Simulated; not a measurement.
## Co, A15: geometry optimisation

These are results of DFT, BLYP, plane waves (420 eV) with PAW, scalar-relativistic, not measurements. The PAW files were generated under PBE, with cores re-solved for the functional.

k-point mesh 6×6×6, Fermi-Dirac smearing 0.1 eV, no spin polarisation. Cell and atoms relax.

Starting structure:

```yaml
crystal:
  lattice:
    - [4.45786, 0.00000, 0.00000]
    - [0.00000, 4.45786, 0.00000]
    - [0.00000, 0.00000, 4.45786]
  atoms:
    - { symbol: Co, position: [0.00000, 0.00000, 0.00000] }
    - { symbol: Co, position: [0.50000, 0.50000, 0.50000] }
    - { symbol: Co, position: [0.25000, 0.00000, 0.50000] }
    - { symbol: Co, position: [0.75000, 0.00000, 0.50000] }
    - { symbol: Co, position: [0.50000, 0.25000, 0.00000] }
    - { symbol: Co, position: [0.50000, 0.75000, 0.00000] }
    - { symbol: Co, position: [0.00000, 0.50000, 0.25000] }
    - { symbol: Co, position: [0.00000, 0.50000, 0.75000] }
```

**Question.** The pressure at the start is 0.7 GPa. By how much does the volume change?

**Answer.** From 11.07 to 11.11 Å³ per atom, 0.4 %. The final cell has a = 4.463 Å.

**Question.** How much energy does the relaxation gain?

**Answer.** 0.1 meV per atom.

Spin polarisation is off here; a magnetic state may lie lower.

Timing: the BLYP relaxation behind this (8 atoms in its input) took 8.5 s of wall time on 4 threads of Arm Neoverse V2, with a peak memory of 0.52 GiB. The command was `dft run input.yaml --threads 4 --pin off --max-ram 8192MiB --backend cpu --events-out ev --progress --plain --runs-dir out`. The host was shared with other jobs. The program was a development build.
